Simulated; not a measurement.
Level of theory: DFT PBE, scalar-relativistic, plane waves, PAW. Several structures of In₂GeS₂ were relaxed, and the powder pattern of one of them was computed from 10° to 70° in 2θ (λ = 1.5406 Å; lines under 1 % are left out).

Cu Kα1 powder pattern (kinematic, no thermal factors).
2θ (°) (relative intensity): 23.18 (47), 26.18 (3), 26.67 (10), 35.25 (100), 40.74 (49), 46.49 (4), 47.39 (7), 49.07 (3), 49.36 (2), 53.86 (6), 54.94 (27), 59.40 (6), 63.50 (2), 64.24 (6), 65.86 (1), 69.67 (17)

Task: Which structure gives it?
A. Space group P-6m2 (No. 187), hexagonal, a = 4.426 Å, c = 6.803 Å. In has 3 Ge at 3.02 Å, 6 S at 3.12 Å, 1 In at 3.21 Å and 1 In at 3.59 Å; Ge has 6 In at 3.02 Å and 2 S at 3.40 Å; S on its first site has 3 S at 2.56 Å and 6 In at 3.12 Å; 1 more site not described.
B. Space group P3m1 (No. 156), trigonal, a = 3.829 Å, c = 10.042 Å. Around In on its first site lie 3 S at 3.02 Å, 3 S at 3.49 Å and 7 In at 3.68–3.83 Å; around Ge lie 3 S at 2.53 Å; S on its first site has 3 In at 2.74 Å and 3 In at 3.02 Å; 2 more sites not described.
C. Space group P-3m1 (No. 164), trigonal, a = 3.911 Å, c = 9.334 Å. In is surrounded by 3 S at 2.85 Å; around Ge lie 6 S at 2.73 Å; around S lie 3 Ge at 2.73 Å and 3 In at 2.85 Å.

Result: A. Its strongest line, at 2θ = 35.25°, has d = λ/(2 sin θ) = 2.544 Å and is the (1 0 2) reflection of the conventional P-6m2 cell with a = 4.426 Å, c = 6.803 Å. The others have their strongest lines at 32.3° (B); 32.6° (C).

The cells needn't be stable.
